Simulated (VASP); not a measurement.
# Au: convergence, nudged elastic band

Au, defect, 15 atoms in the cell. PBE, nudged elastic band; PAW potentials Au (PBE set). VASP 6.6.1.

Wanted: barrier within 0.02 eV.

Path: a Au atom hops into a neighbouring Au vacancy.

The series start from Moving images: 3; Force threshold EDIFFG (eV/Å): -0.05; Optimiser of the band: quasi-Newton, POTIM 0.3; Spring constant SPRING: -5; First guess of the path: IDPP. Each series keeps the choices made before it, and each single choice may use up half of a tolerance. Times cover all steps of a run.

## Moving images

| Moving images | Barrier (eV) | Time (s) |
|---|---|---|
| 1 | 0.573 | 307 |
| 3 (reference) | 0.574 | 469 |

Chosen: 1, the loosest value from which every tighter one stays within half of the tolerance.

## Force threshold EDIFFG (eV/Å)

| Force threshold EDIFFG (eV/Å) | Barrier (eV) |
|---|---|
| -0.3 | 0.641 |
| -0.1 | 0.573 |
| -0.05 | 0.573 |
| -0.02 (reference) | 0.572 |

Chosen: -0.1.

## Optimiser of the band

| Optimiser of the band | Barrier (eV) |
|---|---|
| quasi-Newton, POTIM 0.3 | 0.573 |
| quasi-Newton, POTIM 0.5 | 0.577 |
| quasi-Newton, POTIM 0.3, 2 steps kept | 0.578 |
| velocity quench, POTIM 0.1 | 0.575 |
| damped dynamics, POTIM 0.2, SMASS 0.8 | 0.590 |
| damped dynamics, POTIM 0.1, SMASS 2 (steepest descent) | 0.589 |

Chosen: quasi-Newton, POTIM 0.5; it ran faster than the first row here, though the host's load varied.

## Spring constant SPRING

| Spring constant SPRING | Barrier (eV) |
|---|---|
| -5 | 0.577 |
| -1 | 0.577 |
| -15 | 0.577 |
| 0 | 0.577 |

Chosen: -5.

## First guess of the path

| First guess of the path | Barrier (eV) | Time (s) |
|---|---|---|
| IDPP | 0.577 | 207 |
| linear | 0.580 | 195 |

Chosen: IDPP.

## All choices together

| Input | Barrier (eV) |
|---|---|
| conjugate gradient (naive) | 0.571 |
| chosen settings | 0.577 |
| reference settings throughout | 0.571 |

The tolerance is met.

The naive input against the chosen one: IBRION 2 instead of 1; NSW 60 instead of 100; EDIFFG -0.05 instead of -0.1; IMAGES 3 instead of 1.

## The input

INCAR.step1:
```
SYSTEM = Au
ALGO = Normal ; EDIFF = 1E-6
EDIFFG = -0.02 ; ENCUT = 250
IBRION = 2 ; ISIF = 2
ISMEAR = 1 ; KPAR = 6
LASPH = .TRUE. ; LCHARG = .FALSE.
LREAL = .FALSE. ; LWAVE = .FALSE.
NELM = 100 ; NSW = 100
POTIM = 0.5 ; PREC = Normal
SIGMA = 0.1
```

INCAR.step3, as INCAR.step1 but for:
```
- EDIFFG = -0.02
- IBRION = 2
- ISIF = 2
- KPAR = 6
+ EDIFFG = -0.1
+ IBRION = 1
+ IMAGES = 1
+ KPAR = 2
+ SPRING = -5
```

KPOINTS:
```
k-points
0
Gamma
  4 4 4
```

00/POSCAR:
```
Au
1.0
   -4.0700000000      4.0700000000      4.0700000000
    4.0700000000     -4.0700000000      4.0700000000
    4.0700000000      4.0700000000     -4.0700000000
Au
15
Direct
    0.5000000000      0.5000000000      0.0000000000
    0.5000000000      0.0000000000      0.5000000000
    0.0000000000      0.5000000000      0.5000000000
    0.4911506097      0.2455753048      0.2455753048
    0.0000000000      0.7544246952      0.2455753048
    0.0000000000      0.2455753048      0.7544246952
    0.5088493903      0.7544246952      0.7544246952
    0.2455753048      0.4911506097      0.2455753048
    0.7544246952      0.0000000000      0.2455753048
    0.7544246952      0.5088493903      0.7544246952
    0.2455753048      0.0000000000      0.7544246952
    0.2455753048      0.2455753048      0.4911506097
    0.7544246952      0.7544246952      0.5088493903
    0.7544246952      0.2455753048      0.0000000000
    0.2455753048      0.7544246952      0.0000000000
```

01/POSCAR:
```
Au
1.0
   -4.0700000000      4.0700000000      4.0700000000
    4.0700000000     -4.0700000000      4.0700000000
    4.0700000000      4.0700000000     -4.0700000000
Au
15
Direct
    0.5170257152      0.5068047833      0.0102210841
    0.5170257152      0.0102209318      0.5068046311
    0.0113371468      0.5056685734      0.5056685734
    0.2665268329      0.1332634165      0.1332634165
    0.0158618866      0.7596806745      0.2561813613
    0.0158618866      0.2561812121      0.7596805253
    0.5216336627      0.7608168314      0.7608168314
    0.2664031066      0.5066025923      0.2577234828
    0.7672786826      0.0105096866      0.2556903652
    0.7672786826      0.5115883182      0.7567689952
    0.2664031051      0.0086796231      0.7598005135
    0.2664031051      0.2577234820      0.5066025916
    0.7672786826      0.7567689960      0.5115883175
    0.7672786826      0.2556903644      0.0105096874
    0.2664031066      0.7598005143      0.0086796238
```

02/POSCAR:
```
Au
1.0
   -4.0700000000      4.0700000000      4.0700000000
    4.0700000000     -4.0700000000      4.0700000000
    4.0700000000      4.0700000000     -4.0700000000
Au
15
Direct
    0.5333333333      0.5122419914      0.0210913419
    0.5333333333      0.0210913419      0.5122419914
    0.0244839829      0.5122419914      0.5122419914
    0.0421826838      0.0210913419      0.0210913419
    0.0333333333      0.7666666667      0.2666666667
    0.0333333333      0.2666666667      0.7666666667
    0.5333333333      0.7666666667      0.7666666667
    0.2877580086      0.5122419914      0.2666666667
    0.7789086581      0.0210913419      0.2666666667
    0.7789086581      0.5122419914      0.7578173162
    0.2877580086      0.0210913419      0.7755160171
    0.2877580086      0.2666666667      0.5122419914
    0.7789086581      0.7578173162      0.5122419914
    0.7789086581      0.2666666667      0.0210913419
    0.2877580086      0.7755160171      0.0210913419
```

POSCAR.step1:
```
Au
1.0
   -4.0700000000      4.0700000000      4.0700000000
    4.0700000000     -4.0700000000      4.0700000000
    4.0700000000      4.0700000000     -4.0700000000
Au
15
Direct
    0.5000000000      0.5000000000      0.0000000000
    0.5000000000      0.0000000000      0.5000000000
    0.0000000000      0.5000000000      0.5000000000
    0.5000000000      0.2500000000      0.2500000000
    0.0000000000      0.7500000000      0.2500000000
    0.0000000000      0.2500000000      0.7500000000
    0.5000000000      0.7500000000      0.7500000000
    0.2500000000      0.5000000000      0.2500000000
    0.7500000000      0.0000000000      0.2500000000
    0.7500000000      0.5000000000      0.7500000000
    0.2500000000      0.0000000000      0.7500000000
    0.2500000000      0.2500000000      0.5000000000
    0.7500000000      0.7500000000      0.5000000000
    0.7500000000      0.2500000000      0.0000000000
    0.2500000000      0.7500000000      0.0000000000
```

POSCAR.step2:
```
Au
1.0
   -4.0700000000      4.0700000000      4.0700000000
    4.0700000000     -4.0700000000      4.0700000000
    4.0700000000      4.0700000000     -4.0700000000
Au
15
Direct
    0.5000000000      0.5000000000      0.0000000000
    0.5000000000      0.0000000000      0.5000000000
    0.0000000000      0.5000000000      0.5000000000
    0.0000000000      0.0000000000      0.0000000000
    0.0000000000      0.7500000000      0.2500000000
    0.0000000000      0.2500000000      0.7500000000
    0.5000000000      0.7500000000      0.7500000000
    0.2500000000      0.5000000000      0.2500000000
    0.7500000000      0.0000000000      0.2500000000
    0.7500000000      0.5000000000      0.7500000000
    0.2500000000      0.0000000000      0.7500000000
    0.2500000000      0.2500000000      0.5000000000
    0.7500000000      0.7500000000      0.5000000000
    0.7500000000      0.2500000000      0.0000000000
    0.2500000000      0.7500000000      0.0000000000
```

Commands (each step's output is kept before the next begins):
```
cat potpaw_PBE.64/Au/POTCAR > POTCAR
cp INCAR.step1 INCAR
cp POSCAR.step1 POSCAR
mpirun -np 6 vasp_std > vasp.out
cp POSCAR.step2 POSCAR
mpirun -np 6 vasp_std > vasp.out
# 00 and 02 hold the relaxed ends; the images between are interpolated (pair-distance (IDPP))
cp INCAR.step3 INCAR
mpirun -np 2 vasp_std > vasp.out
```

The naive input happens to agree within the tolerance here, in 441 s.

Limits: the cell holds 15 atoms, so the vacancy or interstitial meets its own images and the barrier isn't that of a lone defect; the middle image stays on the straight, symmetric line between the sites; a way around it wasn't tried; a single image in the middle can't show two humps with a dip between them, and says nothing of the springs.

The chosen input took VASP 6.6.1 207 s on up to 6 cores (Intel Xeon 6975P-C (Granite Rapids)), a shared host.
